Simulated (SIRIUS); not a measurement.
ZrO:

```
Zr O
1.0
     1.82664   -2.91885    0.00000
     1.82664    2.91885    0.00000
     0.00000    0.00000    2.61994
Zr O
1 1
Cartesian
  0.0000 0.0000 0.0000
  1.8266 0.0000 0.0000
```

The cell was built by a generator and needn't be a form met in nature.

Base run:

* Program: SIRIUS 7.10.0
* Functional: revPBE
* Potentials or basis: PseudoDojo 0.4.1 PBE standard (scalar relativistic)
* Cutoff: 1152 eV
* Density cutoff: 4606 eV
* k mesh: 6 × 6 × 7
* Occupations: fermi-dirac, width 0.05 eV
* Spin: no spin polarisation

Its results: band gap on the k mesh none (metal or under the smearing width); pressure 67.9 GPa.

**Question.** After a change of settings the same cell gave: band gap on the k mesh none (metal or under the smearing width); pressure 57.3 GPa. Which change was it?
A. functional from revPBE to LDA; libxc names from ["XC_GGA_X_PBE_R", "XC_GGA_C_PBE"] to ["XC_LDA_X", "XC_LDA_C_PW"]
B. functional from revPBE to PW91; libxc names from ["XC_GGA_X_PBE_R", "XC_GGA_C_PBE"] to ["XC_GGA_X_PW91", "XC_GGA_C_PW91"]
C. functional from revPBE to PBEsol; libxc names from ["XC_GGA_X_PBE_R", "XC_GGA_C_PBE"] to ["XC_GGA_X_PBE_SOL", "XC_GGA_C_PBE_SOL"]
D. functional from revPBE to PBE; libxc names from ["XC_GGA_X_PBE_R", "XC_GGA_C_PBE"] to ["XC_GGA_X_PBE", "XC_GGA_C_PBE"]

**Answer.** A.

Caveats: the pressure on the cell as given is tens of GPa; the potentials were made for another functional, which shifts forces and pressure.

Time and hardware: 11 timed runs behind this (inputs of 2 atoms) took 51 to 58 s of wall time each (median 52 s), on one thread of Arm Neoverse V1. Among them: LDA single point, 51 s; PW91 single point, 52 s; PBEsol single point, 52 s; PBE single point, 52 s; revPBE single point, 56 s. The times give a sense of scale, and aren't a controlled comparison. The hosts were shared, so the times are rough.
